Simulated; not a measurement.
Polymorphs of HoAl3Br

Level of theory: DFT PBE, scalar-relativistic, plane waves, PAW, and for the lanthanide a 4f-in-core norm-conserving potential. All cells share a 690 eV cutoff and Γ-centred k meshes spaced at most about 0.3 Å⁻¹ (about 0.25 or finer for metals, 2π included). No spin polarisation.

Formation energies are uncorrected and refer to the elements' standard structures at the same level. The references include crystalline Br.

Temperature and zero-point effects are left out. Only the structures computed here compete, so a lower one can exist. The reference form of Br is held partly by dispersion forces, which this level lacks.

Invented guesses were relaxed alike, and ends that match in structure were merged. ΔE counts from the first row. Coordination counts Al or Ho atoms around Br (for each partner element, those within 1.25 times its shortest distance or 1.15 times the sum of covalent radii, where it is the nearest in units of that sum or under 1.3; a plus sign parts groups by distance over the sum of covalent radii; the shortest distance is added where it exceeds 1.18 times the sum of covalent radii). The ends were matched against large subsets of the Crystallography Open Database and the Materials Project, so a missing match doesn't prove that a structure is unreported.

| # | reached from | type and space group | atoms | Å³/atom | coordination | ΔE (meV/atom) | gap on mesh (eV) | in databases |
| --- | --- | --- | --- | --- | --- | --- | --- | --- |
| 1 | KNbO3 type (P4mm) | P4mm (No. 99) | 5 | 23.3 | Br 4 | 0 | 0.00 | no match |
| 2 | random cell | R-3m (No. 166) | 5 | 30.7 | Br 6 from 3.0 Å | 427 | 0.00 | no match |
| 3 | NaIO3 type (Cmmm) | Cmmm (No. 65) | 5 | 33.9 | Br 2+4 | 760 | 0.00 | no match |
| 4 | Ho3InN type (Pm-3m) | antiperovskite, Pm-3m (No. 221) | 5 | 26.2 | Br 6 | 802 | 0.00 | no match |
| 5 | random cell | Pm-3m (No. 221) | 5 | 39.0 | Br 8 from 5.0 Å | 1248 | 0.00 | no match |

The lowest: Space group P4mm (No. 99), tetragonal, a = 3.884 Å, c = 7.719 Å. Ho has 4 Br at 2.94 Å, 5 Al at 3.14–3.28 Å and 4 Ho at 3.88 Å; Al on a site of symmetry 2mm is surrounded by 6 Al at 2.75–2.77 Å and 2 Ho at 3.14 Å; Al on a site of symmetry 4mm has 4 Al at 2.77 Å and 1 Ho at 3.28 Å; Br has 4 Ho at 2.94 Å. Its energy over the elements is −0.28 eV/atom. A negative formation energy is needed for stability but isn't enough: competing phases decide. An observed structure of this formula, if there is one, may be missing.

```
Ho Al Br
1.0
     3.88377    0.00000    0.00000
     0.00000    3.88377    0.00000
     0.00000    0.00000    7.71898
Ho Al Br
1 3 1
Direct
  0.00000 0.00000 0.20249
  0.50000 0.00000 0.88255
  0.00000 0.50000 0.88255
  0.00000 0.00000 0.62731
  0.50000 0.50000 0.33991
```

The second: Space group R-3m (No. 166), trigonal, a = 5.921 Å, c = 15.146 Å. Ho is surrounded by 6 Al at 2.96 Å; Al is surrounded by 2 Ho at 2.96 Å, 4 Al at 2.96 Å and 2 Br at 3.05 Å; Br is surrounded by 6 Al at 3.05 Å. Counting Al or Ho atoms around Br, the first has Br 4 and the second has Br 6 from 3.0 Å. Cells relaxed within their symmetry can be saddle points. Some types were kept out of the candidates beforehand, so the set may lack a known form.

The lanthanide is trivalent by construction, without f bands, f moments or other valences. The reference runs of the other elements, and any phases without the lanthanide, used 420 eV, which shifts energies against them by under 10 meV/atom. The lanthanide's reference is the lowest of its hcp, dhcp and fcc cells.
